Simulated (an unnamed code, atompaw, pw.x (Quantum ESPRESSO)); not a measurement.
# From atom to crystal: PAW (atompaw) potential for Pd

* Element: Pd (Z = 46)
* Generator: atompaw 4.2.0.5
* Type: PAW
* Functional: PBE
* Relativity: scalar-relativistic
* Frozen core: [Kr]
* Valence charge: 10
* Reference configuration: 4d10 5s0 5p0
* Partial waves: 5s (bound, empty): rc 3.00 bohr; 5s channel at 1.15 Ry: rc 3.00 bohr; 5p (bound, empty): rc 3.00 bohr; 5p channel at 0.65 Ry: rc 3.00 bohr; 4d (bound): rc 3.00 bohr; 4d channel at 0.85 Ry: rc 2.15 bohr
* Local potential: troulliermartins scheme with l = 3 at -0.5 Ry, radius 2.95 bohr
* Core correction: smooth core density matched at 1.55 bohr
* Augmentation charge: sinc compensation charge, radius 2.70 bohr; PAW radius 3.00 bohr; waves and projectors: custom polynom2 7 10 vanderbiltortho

Crystal test: fcc Pd in pw.x 7.5, no spin, 14³ k-points, Fermi–Dirac smearing 0.01 Ry, cutoffs 55/550 Ry. The reference is all-electron LAPW (unnamed code) with the same functional, mesh and smearing; V0 and B0 come from Birch–Murnaghan fits to the pressures at five volumes. Errors are pseudo minus all-electron; Δ is the rms difference of the E(V) curves that follow from these fits, minima aligned, over ±6 % about the mean V0. Mesh and smearing are coarse, so the numbers serve the comparison and aren't converged zero-temperature values; the lattice is a test structure that the element need not adopt.

All-electron: a0 = 3.948 Å (V0 = 15.38 Å³/atom), B0 = 165.5 GPa.

**Question.** How far does the potential miss the all-electron equation of state?

**Answer.** mean pressure error (GPa): +4.48; a0 (Å): 3.979; a0 error (%): +0.80; B0 error (%): +0.6; Δ (meV/atom): 14.1. The largest radius (3.00 bohr) exceeds half the bond length (2.64 bohr), so the spheres overlap, which is one possible source of error among others. This is a poor potential for the solid.

| V (Å³/atom) | P all-electron (GPa) | P pseudo (GPa) |
| --- | --- | --- |
| 14.653 | 9.14 | 15.34 |
| 15.038 | 3.94 | 9.02 |
| 15.424 | -0.49 | 3.77 |
| 15.810 | -4.24 | -0.62 |
| 16.195 | -7.42 | -4.20 |

**Question.** At the middle volume, how do free energy and pressure move when the wave cutoff is lowered (ecutrho held at 550 Ry)?

**Answer.**

```tsv
cutoff (Ry)	shift of F (meV/atom)	shift of P (GPa)
25	+38.0	+0.14
33	+15.7	-0.76
44	+5.3	-0.27
```

The run at the middle volume (104 k-points, 7 iterations) took about 13 s on one core of a shared host (Intel(R) Xeon(R) Platinum 8488C, 96 threads, 372 GiB, load 57).
